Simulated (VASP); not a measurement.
# MgZn2O3 (P6mm) in VASP: further runs

The runs below take MgZn2O3 through relaxation of cell and atoms, with PBE.

All numbers are computed with VASP 6.6.1; they aren't measurements. Logs are shortened: lines on timing, memory, paths and dates and some standing lists are left out, and cuts for length are marked.

### 1 Starting point

The structure is hexagonal, space group P6mm (No. 183). Conventional cell: a = 4.112 Å, b = 4.112 Å, c = 6.213 Å, α = 90.00°, β = 90.00°, γ = 120.00°. Mg (site symmetry 6mm) has 1 Zn at 1.77 Å as nearest neighbours. Zn (site symmetry 6mm) has 1 Zn at 1.71 Å as nearest neighbours. Around Zn (site symmetry 6mm) lie 1 Zn at 1.71 Å and 1 Mg at 1.77 Å. Around O (site symmetry 2mm) lie 4 O at 2.06 Å and 2 Zn at 2.09 Å.

The cell was built by a generator and needn't be a form met in nature.

### 2 Relaxation of cell and atoms, PBE

INCAR reads:

```
SYSTEM = MgZn2O3
ALGO     = Fast           ! electronic algorithm
EDIFF    = 1E-4           ! SCF threshold, eV
EDIFFG   = -0.08          ! ionic threshold
ENCUT    = 520            ! plane-wave cutoff, eV
GGA      = PE             ! functional
IBRION   = 2              ! ionic algorithm
ISIF     = 3              ! what is computed and relaxed
ISMEAR   = 0              ! smearing method
LASPH    = .True.         ! aspherical terms in the spheres
LCHARG   = .False.        ! write CHGCAR
LREAL    = .False.        ! projectors in reciprocal space
LWAVE    = .False.        ! write WAVECAR
NELM     = 60             ! most SCF steps
NSW      = 24             ! ionic steps
PREC     = Normal         ! precision mode
SIGMA    = 0.15           ! smearing width, eV
```

KPOINTS reads:

```
k-points
0
Gamma
  4 4 3
  0 0 0
```

POSCAR reads:

```
MgZn2O3
1.0
    4.1122201300      0.0000000000      0.0000000000
   -2.0561100700      3.5612871000      0.0000000000
    0.0000000000      0.0000000000      6.2130128400
Mg Zn O
1 2 3
Direct
    0.0000000000      0.0000000000      0.9614389400
    0.0000000000      0.0000000000      0.4021466700
    0.0000000000      0.0000000000      0.6767044600
    0.5000000000      0.0000000000      0.4648138800
    0.0000000000      0.5000000000      0.4648138800
    0.5000000000      0.5000000000      0.4648138800
```

Potentials or basis: VASP PAW PBE potentials, release 64 (Mg, Zn, O).

Command:

```sh
$ cat potpaw_PBE.64/Mg/POTCAR potpaw_PBE.64/Zn/POTCAR potpaw_PBE.64/O/POTCAR > POTCAR
$ mpirun -np 1 vasp_std > vasp.out
```

OUTCAR:

```text
SYSTEM = MgZn2O3
   EDIFF = 1E-4
   EDIFFG = -0.08
   ENCUT = 520
   GGA = PE
   IBRION = 2
   ISIF = 3
   ISMEAR = 0
   LASPH = .True.
   LREAL = .False.
   NELM = 60
   NSW = 24
   PREC = Normal

 ion  position               nearest neighbor table
   1  0.000  0.000  0.961-   3 1.77   2 2.74
   2  0.000  0.000  0.402-   3 1.71   6 2.09   6 2.09   4 2.09   4 2.09   5 2.09   5 2.09   1 2.74

   3  0.000  0.000  0.677-   2 1.71   1 1.77   6 2.44   6 2.44   4 2.44   4 2.44   5 2.44   5 2.44

   4  0.500  0.000  0.465-   2 2.09   2 2.09   3 2.44   3 2.44
   5  0.000  0.500  0.465-   2 2.09   2 2.09   3 2.44   3 2.44
   6  0.500  0.500  0.465-   2 2.09   2 2.09   3 2.44   3 2.44

  LATTYP: Found a hexagonal cell.
 ALAT       =     4.1122201300
 C/A-ratio  =     1.5108658203

  Lattice vectors:

 A1 = (   4.1122201300,   0.0000000000,   0.0000000000)
 A2 = (  -2.0561100700,   3.5612871000,   0.0000000000)
 A3 = (   0.0000000000,   0.0000000000,   6.2130128400)

Analysis of symmetry for initial positions (statically):
=====================================================================
 Subroutine PRICEL returns:
 Original cell was already a primitive cell.

 Routine SETGRP: Setting up the symmetry group for a
 hexagonal supercell.

 Subroutine GETGRP returns: Found 12 space group operations
 (whereof 12 operations were pure point group operations)
 out of a pool of 24 trial point group operations.

The static configuration has the point symmetry C_6v.

Analysis of symmetry for dynamics (positions and initial velocities):
=====================================================================
 Subroutine PRICEL returns:
 Original cell was already a primitive cell.

 Routine SETGRP: Setting up the symmetry group for a
 hexagonal supercell.

 Subroutine GETGRP returns: Found 12 space group operations
 (whereof 12 operations were pure point group operations)
 out of a pool of 24 trial point group operations.

The dynamic configuration has the point symmetry C_6v.

 Subroutine INISYM returns: Found 12 space group operations
 (whereof 12 operations are pure point group operations),
 and found     1 'primitive' translations

----------------------------------------------------------------------------------------

                                     Primitive cell

  volume of cell :      90.9883

  direct lattice vectors                    reciprocal lattice vectors
     4.112220130  0.000000000  0.000000000     0.243177643  0.140398678  0.000000000
    -2.056110070  3.561287100  0.000000000     0.000000000  0.280797356  0.000000000
     0.000000000  0.000000000  6.213012840     0.000000000  0.000000000  0.160952508

  length of vectors
     4.112220130  4.112220134  6.213012840     0.280797356  0.280797356  0.160952508

  position of ions in fractional coordinates (direct lattice)
     0.000000000  0.000000000  0.961438940
     0.000000000  0.000000000  0.402146670
     0.000000000  0.000000000  0.676704460
     0.500000000  0.000000000  0.464813880
     0.000000000  0.500000000  0.464813880
     0.500000000  0.500000000  0.464813880

  ion indices of the primitive-cell ions
   primitive index   ion index
                 1           1
                 2           2
                 3           3
                 4           4
                 5           5
                 6           6

----------------------------------------------------------------------------------------

 KPOINTS: k-points

Automatic generation of k-mesh.
 Grid dimensions read from file:
 generate k-points for:    4    4    3

 Generating k-lattice:

  Cartesian coordinates                     Fractional coordinates (reciprocal lattice)
     0.060794411  0.035099670  0.000000000     0.250000000  0.000000000  0.000000000
     0.000000000  0.070199339  0.000000000     0.000000000  0.250000000  0.000000000
     0.000000000  0.000000000  0.053650836     0.000000000  0.000000000  0.333333333

  Length of vectors
     0.070199339  0.070199339  0.053650836

  Shift w.r.t. Gamma in fractional coordinates (k-lattice)
     0.000000000  0.000000000  0.000000000

 Subroutine IBZKPT returns following result:
 ===========================================

 Found      8 irreducible k-points:

 Following reciprocal coordinates:
            Coordinates               Weight
  0.000000  0.000000  0.000000      1.000000
  0.250000  0.000000  0.000000      6.000000
  0.500000  0.000000  0.000000      3.000000
  0.250000  0.250000  0.000000      6.000000
  0.000000  0.000000  0.333333      2.000000
  0.250000  0.000000  0.333333     12.000000
  0.500000  0.000000  0.333333      6.000000
  0.250000  0.250000  0.333333     12.000000
   k-points           NKPTS =      8   k-points in BZ     NKDIM =      8   number of bands    NBANDS=     26
   number of dos      NEDOS =    301   number of ions     NIONS =      6
   total plane-waves  NPLWV =  20736
   dimension x,y,z NGX =    24 NGY =   24 NGZ =   36
   dimension x,y,z NGXF=    48 NGYF=   48 NGZF=   72
   ions per type =               1   2   3
   NGX,Y,Z   is equivalent  to a cutoff of   9.70,  9.70,  9.63 a.u.
   NGXF,Y,Z  is equivalent  to a cutoff of  19.41, 19.41, 19.27 a.u.
 SYSTEM =  MgZn2O3
   PREC   = normal    normal or accurate (medium, high low for compatibility)
   ISTART =      0    job   : 0-new  1-cont  2-samecut
   ICHARG =      2    charge: 1-file 2-atom 10-const
   ISPIN  =      1    spin polarized calculation?
   LNONCOLLINEAR =      F non collinear calculations
   LSORBIT =      F    spin-orbit coupling
   LASPH  =      T    aspherical Exc in radial PAW
   ENCUT  =  520.0 eV  38.22 Ry    6.18 a.u.   7.65  7.65 11.55*2*pi/ulx,y,z
   NELM   =     60;   NELMIN=  2; NELMDL= -5     # of ELM steps
   EDIFF  = 0.1E-03   stopping-criterion for ELM
   LREAL  =      F    real-space projection
   EDIFFG = -.8E-01   stopping-criterion for IOM
   NSW    =     24    number of steps for IOM
   IBRION =      2    ionic relax: 0-MD 1-quasi-New 2-CG
   NFREE  =      1    steps in history (QN), initial steepest desc. (CG)
   ISIF   =      3    stress and relaxation
   ISYM   =      2    0-nonsym 1-usesym 2-fastsym
   POTIM  = 0.5000    time-step for ionic-motion
   TEBEG  =    0.0;   TEEND  =   0.0 temperature during run
   PSTRESS=    0.0 pullay stress
   NELECT =      44.0000    total number of electrons
   NUPDOWN=      -1.0000    fix difference up-down
   EMIN   =  10.00;   EMAX   =-10.00  energy-range for DOS
   EFERMI =   0.00;   METHOD = LEGACY
   ISMEAR =     0;   SIGMA  =   0.15  broadening in eV -4-tet -1-fermi 0-gaus
   EFERMI_NEDOS =   21; number of points for ismear=-14 and -15
   IALGO  =     68    algorithm
   IMIX   =      4    mixing-type and parameters
     AMIX     =   0.40;   BMIX     =  1.00
     AMIX_MAG =   1.60;   BMIX_MAG =  1.00
  volume/ion in A,a.u.               =      15.16       102.34
  Fermi-wavevector in a.u.,A,eV,Ry     =   1.284982  2.428265 22.465666  1.651180
  Thomas-Fermi vector in A             =   2.417144
   LORBIT       =      0    0 simple, 1 ext, 2 COOP (PROOUT), +10 PAW based schemes
   GGA     = PE    functional components
   LHFCALC =     F    Hartree Fock is set to
   AEXX    =    0.0000 exact exchange contribution
   IVDW    =     0    specifies the selected vdW correction
   LEPSILON=     F    determine dielectric tensor
   LRPA    =     F    only Hartree local field effects (RPA)
 conjugate gradient relaxation of ions
 non-spin polarized calculation
 RMM-DIIS sequential band-by-band and
 Gauss-broadening in eV      SIGMA  =   0.15
  energy-cutoff  :      520.00
  volume of cell :       90.99
 maximum number of plane-waves:      2471
   NGX = 15   NGY = 15   NGZ = 23

--------------------------------------- Ionic step        1  -------------------------------------------

 number of electron      43.9999848 magnetization

 Free energy of the ion-electron system (eV)
  ---------------------------------------------------
  ext. energy  EPLUGINS =         0.00000000
  ---------------------------------------------------
  free energy    TOTEN  =        -7.10079131 eV

  energy without entropy =       -7.07305518  energy(sigma->0) =       -7.08692324

------------------------ aborting loop because EDIFF is reached ----------------------------------------

  FORCE on cell =-STRESS in cart. coord.  units (eV):
  Direction    XX          YY          ZZ          XY          YZ          ZX
  --------------------------------------------------------------------------------------
  -------------------------------------------------------------------------------------
  Total        6.1730103      6.1730103     55.3891053     -0.0000000     -0.0000000     -0.0000000
  in kB      108.6981104    108.6981105    975.3249640     -0.0000002     -0.0000000     -0.0000000
  external PRESSURE =     397.5737283 kB  Pullay stress =       0.0000000 kB
[... 25 lines left out ...]
  energy  without entropy=       -7.0730551808  energy(sigma->0) =       -7.08692324

--------------------------------------- Ionic step        2  -------------------------------------------

 number of electron      44.0000509 magnetization

 E-fermi :  -0.7227     XC(G=0):  -7.6455

 val. band max:       -0.8672563230   @ k =   0.5000   0.0000   0.3333
 cond. band min:      -0.6437174841   @ k =   0.2500   0.2500   0.0000
 fundamental gap:      0.2235388388
 Fermi energy:        -0.7227029981

 k-point     1 :       0.0000    0.0000    0.0000
  band No.  band energies     occupation
      1     -19.2776      2.00000
      2     -16.2340      2.00000
      3     -16.2340      2.00000
      4      -9.1217      2.00000
      5      -8.9959      2.00000
      6      -8.9959      2.00000
[... 294 lines left out ...]
  FREE ENERGIE OF THE ION-ELECTRON SYSTEM (eV)
  ---------------------------------------------------
  free  energy   TOTEN  =       -14.0751174466 eV

  energy  without entropy=      -14.0017161643  energy(sigma->0) =      -14.03841681

[... ionic steps 4 to 16 ...]

--------------------------------------- Ionic step       17  -------------------------------------------

 number of electron      43.9999982 magnetization

------------------------ aborting loop because EDIFF is reached ----------------------------------------

  FORCE on cell =-STRESS in cart. coord.  units (eV):
  Direction    XX          YY          ZZ          XY          YZ          ZX
  --------------------------------------------------------------------------------------
  -------------------------------------------------------------------------------------
  Total       -0.4866043     -0.4866043     -0.5717928      0.0000000      0.0000000      0.0000000
  in kB       -7.2318995     -7.2318995     -8.4979681      0.0000000      0.0000000      0.0000000
  external PRESSURE =      -7.6539224 kB  Pullay stress =       0.0000000 kB
[... 65 lines left out ...]
  energy  without entropy=      -14.9993889419  energy(sigma->0) =      -15.03710334

--------------------------------------- Ionic step       19  -------------------------------------------

 number of electron      44.0000045 magnetization

 Free energy of the ion-electron system (eV)
  ---------------------------------------------------
  ext. energy  EPLUGINS =         0.00000000
  ---------------------------------------------------
  free energy    TOTEN  =       -15.08459302 eV

  energy without entropy =      -15.00822290  energy(sigma->0) =      -15.04640796

 E-fermi :   0.9160     XC(G=0):  -8.8774

 val. band max:        0.9069435168   @ k =   0.5000   0.0000   0.0000
 cond. band min:       0.9256129521   @ k =   0.5000   0.0000   0.0000
 fundamental gap:      0.0186694353
 Fermi energy:         0.9159764346

 k-point     1 :       0.0000    0.0000    0.0000
  band No.  band energies     occupation
      1     -19.9414      2.00000
      2     -15.1887      2.00000
      3     -15.1887      2.00000
      4      -6.8015      2.00000
      5      -6.5350      2.00000
      6      -6.5350      2.00000
[... 254 lines left out ...]
  FREE ENERGIE OF THE ION-ELECTRON SYSTEM (eV)
  ---------------------------------------------------
  free  energy   TOTEN  =       -15.0845930183 eV

  energy  without entropy=      -15.0082229017  energy(sigma->0) =      -15.04640796

 reached required accuracy - stopping structural energy minimisation
```

It took 84 s on 1 thread of Intel Xeon 6975P-C (Granite Rapids), shared host; peak memory 0.16 GiB.

Results:

- Free energy: -15.0846 eV
- Relaxed volume: 17.58 Å³/atom
- Relaxed cell: a = 3.999 Å, b = 3.999 Å, c = 7.615 Å, α = 90.00°, β = 90.00°, γ = 120.00°
- Space group after relaxing (to 0.05 Å): P6/mmm (No. 191)
- Energy gained by relaxing: 1330.6 meV/atom
- Ionic steps: 19
- Pressure after relaxing: 0.4 GPa
- Largest force after relaxing: 0.041 eV/Å
- Band gap on the k mesh: none (metal or under the smearing width)

Forces in eV/Å, atoms in the order of the input:
```
Mg   0.000  0.000 -0.024
Zn   0.000  0.000  0.016
Zn   0.000  0.000 -0.041
O    0.000  0.000  0.017
O    0.000  0.000  0.017
O    0.000  0.000  0.017
```

The path:
| step | energy change (eV) | largest force (eV/Å) | pressure (GPa) | volume (Å³) |
| --- | --- | --- | --- | --- |
| 1 | 0.0000 | 18.8738 | 39.76 | 90.99 |
| 2 | -0.1877 | 14.8781 | -10.12 | 144.89 |
| 3 | -6.9743 | 3.3844 | -0.97 | 112.84 |
| 4 | -7.0139 | 3.1652 | -0.76 | 111.94 |
| 5 | -7.0717 | 2.8151 | 1.24 | 109.14 |
| 6 | -7.0675 | 2.7381 | 0.88 | 109.70 |
| 7 | -7.7338 | 0.7839 | -3.18 | 112.34 |
| 8 | -7.7381 | 0.6751 | -3.12 | 112.52 |
| 9 | -7.8302 | 0.4405 | -0.07 | 107.53 |
| 10 | -7.8353 | 0.3695 | 0.32 | 106.51 |
| 11 | -7.8293 | 0.4104 | 2.01 | 104.48 |
| 12 | -7.8358 | 0.3494 | 0.93 | 105.93 |
| 13 | -7.8695 | 0.3082 | 0.72 | 105.97 |
| 14 | -7.9353 | 0.4133 | 0.87 | 106.09 |
| 15 | -7.8928 | 0.9638 | 1.18 | 106.31 |
| 16 | -7.9481 | 0.5086 | 0.51 | 106.16 |
| 17 | -7.9740 | 0.1105 | -0.77 | 107.80 |
| 18 | -7.9740 | 0.0976 | -0.99 | 107.86 |
| 19 | -7.9838 | 0.0409 | 0.44 | 105.49 |

Final structure:
```
Mg Zn O
1.0
     3.99942    0.00000    0.00000
    -1.99971    3.46360    0.00000
     0.00000    0.00000    7.61549
Mg Zn O
1 2 3
Direct
  0.00000 0.00000 0.99028
  0.00000 0.00000 0.32016
  0.00000 0.00000 0.65988
  0.50000 0.00000 0.48814
  0.00000 0.50000 0.48814
  0.50000 0.50000 0.48814
```

Caveat: the k mesh is coarse (spacing up to 0.44 Å⁻¹), so the values aren't converged; the volume moved by over 15 % at a fixed basis, so the end points are rough; the relaxation stopped at a loose force limit of 0.08 eV/Å, so its end isn't a converged minimum.

### 3 Relaxation of cell and atoms, PBE

This run uses another cell than the first one, of 11.39 Å³/atom, 0.751 times its volume.

INCAR is that of step 2.

KPOINTS reads:

```
k-points
0
Gamma
  4 4 2
  0 0 0
```

POSCAR reads:

```
MgZn2O3
1.0
    3.1518629200      0.0000000000      0.0000000000
    0.0000000000      3.1518629200      0.0000000000
    0.0000000000      0.0000000000      6.8786480200
Mg Zn O
1 2 3
Direct
    0.5000000000      0.5000000000      0.0000000000
    0.5000000000      0.0000000000      0.7391800300
    0.0000000000      0.5000000000      0.2608199700
    0.5000000000      0.0000000000      0.3822810100
    0.0000000000      0.5000000000      0.6177189900
    0.0000000000      0.0000000000      0.0000000000
```

Potentials or basis: VASP PAW PBE potentials, release 64 (Mg, Zn, O).

Command:

```sh
$ cat potpaw_PBE.64/Mg/POTCAR potpaw_PBE.64/Zn/POTCAR potpaw_PBE.64/O/POTCAR > POTCAR
$ mpirun -np 1 vasp_std > vasp.out
```

Run time: 56 s. Hardware: 1 thread of Intel Xeon 6975P-C (Granite Rapids), shared host; peak memory 0.15 GiB.

It converged, with:

| Property | Result |
| --- | --- |
| Free energy | -27.6772 eV |
| Relaxed volume | 11.47 Å³/atom |
| Relaxed cell | a = 2.900 Å, b = 2.900 Å, c = 8.182 Å, α = 90.00°, β = 90.00°, γ = 90.00° |
| Space group after relaxing (to 0.05 Å) | P-4m2 (No. 115) |
| Energy gained by relaxing | 938.1 meV/atom |
| Ionic steps | 13 |
| Pressure after relaxing | 0.0 GPa |
| Largest force after relaxing | 0.018 eV/Å |
| Band gap on the k mesh | 0.38 eV, indirect (least direct gap 1.28 eV) |

Forces in eV/Å, atoms in the order of the input:
```
Mg   0.000  0.000  0.000
Zn   0.000  0.000 -0.003
Zn   0.000  0.000  0.003
O    0.000  0.000 -0.018
O    0.000  0.000  0.018
O    0.000  0.000  0.000
```

Stress tensor (GPa, compression positive):
```
 0.48  0.00  0.00
 0.00  0.48  0.00
 0.00  0.00 -1.07
```

Step by step:
| step | energy change (eV) | largest force (eV/Å) | pressure (GPa) | volume (Å³) |
| --- | --- | --- | --- | --- |
| 1 | 0.0000 | 5.9844 | -6.97 | 68.33 |
| 2 | -3.9415 | 3.1027 | -4.40 | 63.46 |
| 3 | -5.1032 | 1.0429 | 7.01 | 60.01 |
| 4 | -5.1508 | 0.5513 | 10.85 | 59.10 |
| 5 | -5.4057 | 0.5391 | -3.32 | 65.62 |
| 6 | -5.4059 | 0.5281 | -2.82 | 65.32 |
| 7 | -5.5510 | 0.4330 | -0.26 | 66.26 |
| 8 | -5.5909 | 0.3716 | 2.56 | 67.02 |
| 9 | -5.6071 | 0.2868 | -2.10 | 70.04 |
| 10 | -5.6104 | 0.3158 | -1.15 | 69.01 |
| 11 | -5.6256 | 0.1749 | -0.05 | 68.91 |
| 12 | -5.6272 | 0.0833 | 0.59 | 68.79 |
| 13 | -5.6288 | 0.0183 | -0.04 | 68.83 |

Final structure:
```
CELL_PARAMETERS angstrom
2.90048 0.00000 0.00000
0.00000 2.90048 0.00000
0.00000 0.00000 8.18199
ATOMIC_POSITIONS crystal
Mg 0.50000 0.50000 0.00000
Zn 0.50000 0.00000 0.63620
Zn 0.00000 0.50000 0.36380
O 0.50000 0.00000 0.36044
O 0.00000 0.50000 0.63956
O 0.00000 0.00000 0.00000
```

Levels at points of the mesh, in eV from the valence-band top:
| k point | band 20 | band 21 | band 22 | band 23 | band 24 | band 25 |
| --- | --- | --- | --- | --- | --- | --- |
| (0.00, 0.00, 0.00) | -1.19 | -0.90 | -0.90 | 0.38 | 3.24 | 5.04 |
| (0.50, 0.00, 0.00) | -0.86 | -0.03 | 0.00 | 4.00 | 5.68 | 6.04 |
| (0.50, 0.50, 0.00) | -2.16 | -2.16 | -0.61 | 3.85 | 3.85 | 6.87 |
| (0.00, 0.00, 0.50) | -2.11 | -0.90 | -0.90 | 1.60 | 2.20 | 5.30 |
| (0.50, 0.00, 0.50) | -0.81 | -0.03 | 0.00 | 4.44 | 5.12 | 5.56 |
| (0.50, 0.50, 0.50) | -2.17 | -2.17 | -0.62 | 3.74 | 3.74 | 6.89 |

Caveat: the k mesh is coarse (spacing up to 0.50 Å⁻¹), so the values aren't converged; the relaxation stopped at a loose force limit of 0.08 eV/Å, so its end isn't a converged minimum. A k mesh can miss the band edges.
